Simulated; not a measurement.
**What DFT gives for MnO**

```xyz
2
Lattice="0.0000 2.3809 2.3809 2.3809 0.0000 2.3809 2.3809 2.3809 0.0000" Properties=species:S:1:pos:R:3 pbc="T T T"
Mn    0.0000    0.0000    0.0000
O     1.1905    1.1905    1.1905
```

Single point with PBE, collinear spin. Cutoff 420 eV, PAW datasets, 9×9×9 Γ-centred k mesh, fermi-dirac filling (width 0.1 eV).

Magnetic state (reached from a saved solution, and it need not be the lowest): Mn1 up.

(1) Is there a gap?

(2) What is the formation energy?

(3) How large are the moments?

(4) Is the cell too large or too small?

(5) What do density and ELF say about some of the short contacts?

(6) Which element gives electrons and which takes them?

Origin: a known structure type with other elements, at an estimated volume, so it need not be a known compound. Caveats: semilocal functionals often miss the gap of such magnets.

Run time, from a saved density: 12 s on 1 thread of AMD EPYC 9R45 (Zen 5), with other jobs on the host, peak memory 0.45 GiB. The time holds forces, stress, Bader, DOS, bands, ELF.

## Answers

(1) It is a metal, with about 0.45 states/eV a cell as the mean within 0.25 eV of the Fermi level, mostly Mn d (66 %) and O p (25 %).

(2) -1.18 eV an atom against the elements' usual phases (free molecules for gases, crystals otherwise, with no correction for O₂ or N₂), so it is bound against them; other compounds may still compete. Relaxing would lower it.

(3) Mn1 +4.54 μB of spin moment in Bader basins; net size 4.94 μB a cell.

(4) The pressure is 2.1 GPa (compression positive), so with the atoms held at these fractions the cell would first expand.

(5) Mn–O at 2.06 Å: least valence density 0.52 e/Å³ and ELF 0.16 there. Both are smooth PAW fields, read partly inside the augmentation spheres.

(6) Bader charges in e: Mn +1.34, O -1.34. In the mean Mn gives up most and O takes most.
